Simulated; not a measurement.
Write the native input for the program that does the following.

- Task: single point
- Functional: PBEsol0
- Potentials or basis: built-in PAW
- Cutoff: 420 eV (not typed: the program's choice for these potentials)
- k mesh: 5 × 5 × 3
- Occupations: fermi-dirac, width 0.05 eV
- Spin: no spin polarisation

The system is TiP.

```
CELL_PARAMETERS angstrom
2.15385 -1.92905 0.00000
2.15385 1.92905 0.00000
-1.97811 0.00000 4.25611
ATOMIC_POSITIONS crystal
Ti 0.00000 0.00000 0.00000
P 0.00000 0.00000 0.50000
```

The cell was built by a generator and needn't be a form met in nature.

These files were run (other wordings do the same):

input

```
crystal:
  lattice:
    - [2.15384681, -1.92905114, 0.0]
    - [2.15384681, 1.92905114, 0.0]
    - [-1.97811499, 0.0, 4.25610981]
  atoms:
    - { symbol: Ti, position: [0.0, 0.0, 0.0] }
    - { symbol: P, position: [0.0, 0.0, 0.5] }
hamiltonian:
  xc: { exchange: pbesol, correlation: pbesol, exx: { coeff: 0.25 } }
  pseudopotentials: { kind: paw }
kpoints:
  mp_grid: { grid: [5, 5, 3] }
scf:
  occupations: { method: fermi_dirac, width: 0.05 }
output:
  forces: true
  stress: true
  eigenvalues: true
```

Results of the run:

The pressure is -8.8 GPa. The band gap on the k mesh is none (metal or under the smearing width).

Caveat: the k mesh is coarse (spacing up to 0.49 Å⁻¹), so the values aren't converged, least of all with exact exchange; the PAW data sets come from PBE, with cores solved anew for the run's functional, which leaves a small shift of forces and pressure; the thresholds are loose for stress.

Run time: 11 s on 1 × NVIDIA H100 80GB HBM3 with 2 threads of AMD EPYC 7R13 Processor (Zen 3), with other jobs on the host, peak memory 1.7 GiB.
